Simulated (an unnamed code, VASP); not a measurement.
# GaP (GaP(110), zinc blende) in two plane-wave programs

Aim: how closely do two programs agree when they are given the same cell, functional and k mesh? The cell is taken from a series of runs on this material, whose earlier steps may have relaxed, scaled, displaced or heated it; both programs get it as it stands.

Calculated with the unnamed code; plane waves, with VASP 6.6.1 beside it; PBEsol and PBE.

## 1. The starting structure

The cell holds 22 atoms: 11 P and 11 Ga. Cell: a = 3.854 Å, b = 5.451 Å, c = 35.272 Å, α = 90.0°, β = 90.0°, γ = 90.0°. Vacuum lies along c.

## 2. VASP: single point, PBEsol

With cell and atoms fixed, the geometry can't cause a difference; cores, projectors, grids and the points listed under the comparison can.

Lines of VASP's logs that name or quote its potential files are left out.

The input, INCAR:

```
SYSTEM = GaP
PREC = Accurate
ENCUT = 400
EDIFF = 1E-06
NELM = 120
ISMEAR = -1
SIGMA = 0.01
LREAL = .FALSE.
ALGO = Normal
GGA = PS
NBANDS = 122
LORBIT = 11
LWAVE = .FALSE.
LCHARG = .FALSE.
ISIF = 2
LDIPOL = .TRUE.
IDIPOL = 3
DIPOL = 0.5 0.5 0.5
LVHAR = .TRUE.
LASPH = .TRUE.
GGA_COMPAT = .FALSE.
EFERMI = MIDGAP
NELMDL = -8
KPAR = 4
```

The input, POSCAR:

```
GaP
1.0
    3.8544390642      0.0000000000      0.0000000000
    0.0000000000      5.4510000000      0.0000000000
    0.0000000000      0.0000000000     35.2721953212
P Ga
11 11
Direct
    0.5000000000      0.4708303070      0.2171163663
    1.0000000000      0.0022463794      0.2793508297
    0.5000000000      0.4971599941      0.3336124475
    1.0000000000      0.9999151453      0.3901248253
    0.5000000000      0.5000000000      0.4453615088
    1.0000000000      0.0000000000      0.5000000000
    0.5000000000      0.4980318840      0.5554123242
    1.0000000000      0.9982973566      0.6101773440
    0.5000000000      0.4957798523      0.6669240768
    1.0000000000      0.0007558470      0.7210295986
    0.5000000000      0.4695624154      0.7833653771
    1.0000000000      0.6818609222      0.2350942470
    0.5000000000      0.2554056144      0.2764066241
    1.0000000000      0.7510620199      0.3350328243
    0.5000000000      0.2526936516      0.3895322552
    1.0000000000      0.7500000000      0.4453615088
    0.5000000000      0.2500000000      0.5000000000
    1.0000000000      0.7500000000      0.5546384912
    0.5000000000      0.2507141996      0.6111361482
    1.0000000000      0.7495632465      0.6653084317
    0.5000000000      0.2538997709      0.7241029220
    1.0000000000      0.6804173379      0.7653141745
```

The input, KPOINTS:

```
Automatic mesh
0
Gamma
8 6 1
0 0 0
```

The projector-augmented-wave data sets are P and Ga_d (PBE family, release 64).

Launch:

```console
$ mpirun -np 4 vasp_std
```

Numbers of over 12 decimals in the logs are rounded to 6 here.

The program printed:

```text
[banner, memory and clock lines left out]
running    4 mpi-ranks, on    1 nodes
 distrk:  each k-point on    1 cores,    4 groups
 distr:  one band on    1 cores,    1 groups

 POSCAR found type information on POSCAR P Ga
 POSCAR found :  2 types and      22 ions
|                                                                             |
|               ----> ADVICE to this user running VASP <----                  |
|                                                                             |
|     You have a (more or less) 'large supercell' and for larger cells it     |
|     might be more efficient to use real-space projection operators.         |
|     Therefore, try LREAL= Auto in the INCAR file.                           |
|     Mind: For very accurate calculation, you might also keep the            |
|     reciprocal projection scheme (i.e. LREAL=.FALSE.).                      |
|                                                                             |

|                                                                             |
|               ----> ADVICE to this user running VASP <----                  |
|                                                                             |
|     You enforced a specific xc type in the INCAR file but a different       |
|     [... a line on the potential file left out ...]
|     I HOPE YOU KNOW WHAT YOU ARE DOING!                                     |
|                                                                             |

 LDA part: xc-table for (Slater+PW92), standard interpolation
 POSCAR, INCAR and KPOINTS ok, starting setup
 FFT: planning ... GRIDC
 FFT: planning ... GRID_SOFT
 FFT: planning ... GRID
 WAVECAR not read
 entering main loop
       N       E                     dE             d eps       ncg     rms          rms(c)
DAV:   1     0.190334003793E+04    0.19033E+04   -0.73967E+04  5024   0.171E+03
DAV:   2     0.254507514911E+03   -0.16488E+04   -0.15845E+04  5440   0.471E+02
DAV:   3    -0.755838213932E+02   -0.33009E+03   -0.31234E+03  5864   0.177E+02
DAV:   4    -0.108370112719E+03   -0.32786E+02   -0.32300E+02  6104   0.538E+01
DAV:   5    -0.110238935924E+03   -0.18688E+01   -0.18610E+01  7404   0.122E+01
DAV:   6    -0.110283288641E+03   -0.44353E-01   -0.44306E-01  7416   0.182E+00
DAV:   7    -0.110284924918E+03   -0.16363E-02   -0.16358E-02  7608   0.333E-01
DAV:   8    -0.110284952456E+03   -0.27538E-04   -0.27534E-04  7440   0.449E-02    0.135E+01
DAV:   9    -0.107206970875E+03    0.30780E+01   -0.55381E+00  7288   0.167E+01    0.812E+00
DAV:  10    -0.106769177250E+03    0.43779E+00   -0.31786E+00  5648   0.651E+00    0.214E+00
DAV:  11    -0.106748483375E+03    0.20694E-01   -0.63405E-01  5806   0.682E+00    0.842E-01
DAV:  12    -0.106757153045E+03   -0.86697E-02   -0.12351E-01  5512   0.277E+00    0.285E-01
DAV:  13    -0.106758275390E+03   -0.11223E-02   -0.23054E-02  6416   0.150E+00    0.169E-01
DAV:  14    -0.106759444450E+03   -0.11691E-02   -0.73228E-03  5560   0.104E+00    0.854E-02
[...]
DAV:  22    -0.106760376870E+03   -0.51456E-04   -0.55513E-06  3928   0.174E-02    0.164E-03
DAV:  23    -0.106760403178E+03   -0.26308E-04   -0.22860E-06  4192   0.101E-02    0.904E-04
DAV:  24    -0.106760421274E+03   -0.18096E-04   -0.58815E-07  3720   0.305E-03    0.662E-04
DAV:  25    -0.106760440153E+03   -0.18879E-04   -0.40523E-07  3480   0.355E-03    0.427E-04
DAV:  26    -0.106760449803E+03   -0.96494E-05   -0.25839E-07  3672   0.296E-03    0.370E-04
DAV:  27    -0.106760455291E+03   -0.54886E-05   -0.19908E-07  3520   0.139E-03    0.183E-04
DAV:  28    -0.106760457709E+03   -0.24178E-05   -0.12222E-07  3560   0.153E-03    0.123E-04
DAV:  29    -0.106760458134E+03   -0.42528E-06   -0.55105E-08  3152   0.879E-04
   1 F= -.10676046E+03 E0= -.10676046E+03  d E =-.198502E-22
```

OUTCAR, selected parts (step 2):

```text
ion  position               nearest neighbor table
   1  0.500  0.471  0.217-  12 2.33  12 2.33  13 2.40
   2  0.000  0.002  0.279-  12 2.34  13 2.37  13 2.37  14 2.39
   3  0.500  0.497  0.334-  14 2.37  14 2.37  15 2.38  13 2.41
   4  0.000  1.000  0.390-  15 2.37  15 2.37  14 2.37  16 2.38
   5  0.500  0.500  0.445-  16 2.36  16 2.36  17 2.36  15 2.39
   6  0.000  0.000  0.500-  17 2.36  17 2.36  18 2.36  16 2.36
   7  0.500  0.498  0.555-  18 2.37  18 2.37  17 2.38  19 2.38
   8  0.000  0.998  0.610-  19 2.37  19 2.37  20 2.37  18 2.38
   9  0.500  0.496  0.667-  20 2.37  20 2.37  19 2.38  21 2.41
  10  0.000  0.001  0.721-  22 2.34  21 2.37  21 2.37  20 2.40
  11  0.500  0.470  0.783-  22 2.33  22 2.33  21 2.40
  12  0.000  0.682  0.235-   1 2.33   1 2.33   2 2.34
  13  0.500  0.255  0.276-   2 2.37   2 2.37   1 2.40   3 2.41
  14  0.000  0.751  0.335-   4 2.37   3 2.37   3 2.37   2 2.39
  15  0.500  0.253  0.390-   4 2.37   4 2.37   3 2.38   5 2.39
  16  0.000  0.750  0.445-   5 2.36   5 2.36   6 2.36   4 2.38
  17  0.500  0.250  0.500-   6 2.36   6 2.36   5 2.36   7 2.38
  18  0.000  0.750  0.555-   6 2.36   7 2.37   7 2.37   8 2.38
  19  0.500  0.251  0.611-   8 2.37   8 2.37   9 2.38   7 2.38
  20  0.000  0.750  0.665-   8 2.37   9 2.37   9 2.37  10 2.40
  21  0.500  0.254  0.724-  10 2.37  10 2.37  11 2.40   9 2.41
  22  0.000  0.680  0.765-  11 2.33  11 2.33  10 2.34

  LATTYP: Found a simple orthorhombic cell.
 ALAT       =     3.8544390642
 B/A-ratio  =     1.4142135624
 C/A-ratio  =     9.1510579707

 Subroutine GETGRP returns: Found  2 space group operations
 (whereof  2 operations were pure point group operations)

The static configuration has the point symmetry C_1h.

 Found     20 irreducible k-points:

   k-points           NKPTS =     20   k-points in BZ     NKDIM =     20   number of bands    NBANDS=    122

   dimension x,y,z NGX =    28 NGY =   36 NGZ =  240
   dimension x,y,z NGXF=    56 NGYF=   72 NGZF=  480

   ENCUT  =  400.0 eV  29.40 Ry    5.42 a.u.   6.29  8.89 57.52*2*pi/ulx,y,z

   NELECT =     198.0000    total number of electrons

 k-points in reciprocal lattice and weights: Automatic mesh
   0.00000000  0.00000000  0.00000000       0.021
   0.12500000  0.00000000  0.00000000       0.042
   0.25000000  0.00000000  0.00000000       0.042
   0.37500000  0.00000000  0.00000000       0.042
   0.50000000  0.00000000  0.00000000       0.021
   0.00000000  0.16666667  0.00000000       0.042
   0.12500000  0.16666667  0.00000000       0.083
   0.25000000  0.16666667  0.00000000       0.083
   0.37500000  0.16666667  0.00000000       0.083
[...]
0.37500000  0.50000000  0.00000000       0.042
   0.50000000  0.50000000  0.00000000       0.021

 dipolmoment           0.000000      0.000000      0.003185 electrons x Angstroem

 average (electrostatic) potential at core
       1 -86.9192       2 -87.3659       3 -87.2945       4 -87.3254       5 -87.3329
       6 -87.3325       7 -87.2977       8 -87.2976       9 -87.2682      10 -87.3410
      11 -86.8938      12 -69.2778      13 -69.0819      14 -69.1101      15 -69.1016
      16 -69.1172      17 -69.1168      18 -69.0926      19 -69.0744      20 -69.0857
      21 -69.0561      22 -69.2526

 E-fermi :   1.1539

 k-point     1 :       0.0000    0.0000    0.0000
  band No.  band energies     occupation
    ...
     95       0.3940      2.00000
     96       0.4474      2.00000
     97       0.5176      2.00000
     98       0.6069      2.00000
     99       0.6702      2.00000
    100       2.2220      0.00000
    101       2.3463      0.00000
    102       2.4453      0.00000
    103       2.5263      0.00000
    104       2.6295      0.00000
    ...

 k-point     2 :       0.1250    0.0000    0.0000
  band No.  band energies     occupation
    ...
     95      -0.2260      2.00000
     96      -0.0698      2.00000
     97       0.0142      2.00000
     98       0.2526      2.00000
     99       0.3385      2.00000
    100       2.4351      0.00000
    101       2.8287      0.00000
    102       2.9229      0.00000
    103       3.3446      0.00000
    104       3.3575      0.00000
    ...

 k-point     3 :       0.2500    0.0000    0.0000
  band No.  band energies     occupation
    ...
     95      -0.7712      2.00000
     96      -0.6373      2.00000
     97      -0.4119      2.00000
     98      -0.1630      2.00000
     99       0.1445      2.00000
    100       2.4235      0.00000
    101       2.5362      0.00000
    102       2.8736      0.00000
    103       2.8869      0.00000
    104       3.1430      0.00000
    ...

  Total       -5.8427194     -5.4730527     -7.4024756      0.0000000     -0.0588402      0.0000000
  in kB      -12.6315242    -11.8323322    -16.0036008      0.0000000     -0.1272082      0.0000000
  external PRESSURE =     -13.4891524 kB  Pullay stress =       0.0000000 kB

  energy-cutoff  :      400.00
  volume of cell :      741.09
      direct lattice vectors                 reciprocal lattice vectors
     3.854439064  0.000000000  0.000000000     0.259441123  0.000000000  0.000000000
     0.000000000  5.451000000  0.000000000     0.000000000  0.183452578  0.000000000
     0.000000000  0.000000000 35.272195321     0.000000000  0.000000000  0.028350943

 POSITION                                       TOTAL-FORCE (eV/Angst)
 -----------------------------------------------------------------------------------
      1.92722      2.56650      7.65817         0.000000      0.074008      0.242612
      0.00000      0.01225      9.85332         0.000000     -0.010311      0.012623
      1.92722      2.71002     11.76724         0.000000      0.008130      0.006693
      0.00000      5.45054     13.76056         0.000000      0.005730     -0.001084
      1.92722      2.72550     15.70888         0.000000     -0.035384     -0.174557
      0.00000      0.00000     17.63610         0.000000      0.013720      0.001006
      1.92722      2.71477     19.59061         0.000000      0.005674     -0.004125
      0.00000      5.44172     21.52229         0.000000      0.006438      0.001915
      1.92722      2.70250     23.52388         0.000000      0.007452     -0.007020
      0.00000      0.00412     25.43230         0.000000     -0.010032     -0.012478
      1.92722      2.55958     27.63102         0.000000      0.073761     -0.242969
      0.00000      3.71682      8.29229         0.000000     -0.069945      0.117035
      1.92722      1.39222      9.74947         0.000000      0.009662      0.017361
      0.00000      4.09404     11.81734         0.000000     -0.011997     -0.002922
      1.92722      1.37743     13.73966         0.000000     -0.005243      0.000532
      0.00000      4.08825     15.70888         0.000000      0.035492     -0.081717
      1.92722      1.36275     17.63610         0.000000      0.018244      0.111784
      0.00000      4.08825     19.56332         0.000000     -0.037828      0.147470
      1.92722      1.36664     21.55611         0.000000     -0.004917     -0.001083
      0.00000      4.08587     23.46689         0.000000     -0.012096      0.003290
      1.92722      1.38401     25.54070         0.000000      0.009838     -0.017675
      0.00000      3.70895     26.99431         0.000000     -0.070397     -0.116691
 -----------------------------------------------------------------------------------
    total drift:                                0.000000      0.002405      0.000934

  FREE ENERGIE OF THE ION-ELECTRON SYSTEM (eV)
  ---------------------------------------------------
  free  energy   TOTEN  =      -106.7604581343 eV

  energy  without entropy=     -106.7604581343  energy(sigma->0) =     -106.76045813

 vacuum level on the upper side and lower side of the slab         5.913         5.885

 total charge
# of ion       s       p       d       tot
------------------------------------------
    1        1.069   1.408   0.000   2.477
    2        1.023   1.492   0.000   2.515
    3        1.022   1.488   0.000   2.509
    4        1.020   1.496   0.000   2.516
    5        1.019   1.501   0.000   2.520
    6        1.019   1.505   0.000   2.524
    7        1.020   1.496   0.000   2.516
    8        1.020   1.496   0.000   2.516
    9        1.022   1.488   0.000   2.510
   10        1.023   1.492   0.000   2.515
   11        1.069   1.408   0.000   2.477
   12        0.932   0.728   9.990  11.649
   13        0.862   0.815  10.008  11.686
   14        0.865   0.831  10.007  11.703
   15        0.864   0.831  10.008  11.703
   16        0.865   0.847  10.011  11.722
   17        0.865   0.847  10.011  11.722
   18        0.864   0.841  10.009  11.715
   19        0.864   0.833  10.008  11.705
   20        0.865   0.830  10.007  11.702
   21        0.862   0.816  10.008  11.686
   22        0.932   0.728   9.989  11.649
--------------------------------------------------
tot         20.963  25.218 110.056 156.237

[... 3 further parts left out ...]
```

(Continued in part 2 of 2.)

[Lines on the potential files, build, host, timing and source positions are cut from VASP's logs without a mark.]

[Logs are printed without paths, hosts, clocks, repeated set-up lines and the standing remarks that a program may print on its own settings, such as how far it seeks lower states.]

[Hosts, paths, dates, database ids (printed as entryN), source tags and the programs' standing remarks are cut or masked in the printed files.]

[VASP runs that did not converge can be left out without a line of their own.]
